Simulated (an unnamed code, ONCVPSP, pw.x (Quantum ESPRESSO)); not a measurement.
# Equation-of-state test of one ONCV potential (P (Z = 15))

phosphorus, optimised norm-conserving Vanderbilt (ONCV), made with ONCVPSP 4.0.1.1 (patched build) (PBE, scalar-relativistic). Core [Ne], reference 3s2 3p3. Waves: 3s: rc 1.60 bohr, ncon 4, nbas 8, qcut 4.8 1/bohr, 2 projectors, debl 2.5 Ha; 3p: rc 1.75 bohr, ncon 3, nbas 7, qcut 4.8 1/bohr, 2 projectors, debl 1.4 Ha; d scattering state at 0.03 Ha: rc 1.75 bohr, ncon 5, nbas 10, qcut 5.7 1/bohr, 1 projector. Local part: polynomial inside 1.05 bohr (lpopt 5, dvloc0 4 Ha). Core correction: Teter function fitted to the true core (icmod 2), fcfact 0.6.

Crystal test: sc P in pw.x 7.5, no spin, 13³ k-points, Fermi–Dirac smearing 0.01 Ry, cutoffs 50/200 Ry. The reference is all-electron LAPW (unnamed code) with the same functional, mesh and smearing; V0 and B0 come from Birch–Murnaghan fits to the pressures at five volumes. Errors are pseudo minus all-electron; Δ is the rms difference of the E(V) curves that follow from these fits, minima aligned, over ±6 % about the mean V0. Mesh and smearing are coarse, so the numbers serve the comparison and aren't converged zero-temperature values; the lattice is a test structure that the element need not adopt.

All-electron: a0 = 2.447 Å (V0 = 14.66 Å³/atom), B0 = 113.3 GPa.

Task: How far does the potential miss the all-electron equation of state?

Result: mean pressure error (GPa): +0.14; a0 (Å): 2.448; a0 error (%): +0.04; B0 error (%): -0.9; Δ (meV/atom): 0.4.

```tsv
V (Å³/atom)	P all-electron (GPa)	P pseudo (GPa)
13.890	7.01	7.15
14.255	3.42	3.55
14.621	0.27	0.41
14.987	-2.41	-2.27
15.352	-4.62	-4.47
```

Task: At the middle volume, how do free energy and pressure move when the wave cutoff is lowered (ecutrho kept at four times it)?

Result:

```csv
cutoff (Ry),shift of F (meV/atom),shift of P (GPa)
22,+42.5,-1.52
30,+7.9,-0.15
40,+1.4,-0.09
```

The run at the middle volume (84 k-points, 6 iterations) took about 8.1 s on one core of a shared host (Neoverse-N1, 64 threads, 124 GiB, load 59).
